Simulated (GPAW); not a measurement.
TaN in GPAW: convergence with k mesh

Crystal: TaN.

```
Ta N
1.0
     0.00000    2.49114    2.49114
     2.49114    0.00000    2.49114
     2.49114    2.49114    0.00000
Ta N
1 1
Direct
  0.00000 0.00000 0.00000
  0.25000 0.25000 0.25000
```

The cell comes from a database or a generator and needn't be the stable form of this composition.

| Property | Result |
| --- | --- |
| Program | GPAW 26.7.0 |
| Task | convergence study |
| Functional | r2SCAN |
| Potentials or basis | GPAW PAW data sets (gpaw-data 1.2.1) |
| Cutoff | 800 eV |
| Basis | pw |
| k mesh | 2 × 2 × 2 |
| Occupations | fermi-dirac, width 0.05 eV |
| Spin | no spin polarisation |

These are the settings of the first run; the series varies k mesh, with any setting tied to it.

Hardware: 1 thread of Arm Neoverse V1 (shared host).

```
      k mesh  energy less the tightest run, at zero smearing (meV/atom)  pressure (GPa)  gap on the mesh (eV)  SCF cycles  CPU time (s)  peak memory (GiB)
   2 × 2 × 2                                                     434.34          -16.64                 0.288          11            11               0.27
   3 × 3 × 3                                                     -48.43          -29.06                 0.000          11            13               0.27
   4 × 4 × 4                                                      28.56          -29.09                 0.000          10            20               0.28
   5 × 5 × 5                                                     -25.22          -29.87                 0.000          10            24               0.28
   6 × 6 × 6                                                      19.13          -29.05                 0.000          10            35               0.28
   7 × 7 × 7                                                      -7.16          -29.47                 0.000          10            45               0.28
   8 × 8 × 8                                                      -1.21          -29.48                 0.000          10            63               0.29
10 × 10 × 10                                                       0.70          -29.50                 0.000          10           100                0.3
12 × 12 × 12                                                       0.00          -29.42                 0.000          10           150               0.32
```

Against the tightest run, the energy stays within 1 meV/atom from 10 × 10 × 10 on; the pressure stays within 0.1 GPa from 7 × 7 × 7 on; the gap on the mesh stays within 0.01 eV from 3 × 3 × 3 on. Meshes of other sizes hit other points, so gaps and Fermi surfaces needn't settle smoothly. The tightest run that finished is the yardstick and may itself not be fully converged.

Caveat, for the tightest run too: the pressure on the cell as given is tens of GPa; the PAW data sets were made with another functional, which shifts forces and pressure a little. The run has no spin-orbit coupling, so splittings on Ta are missing.
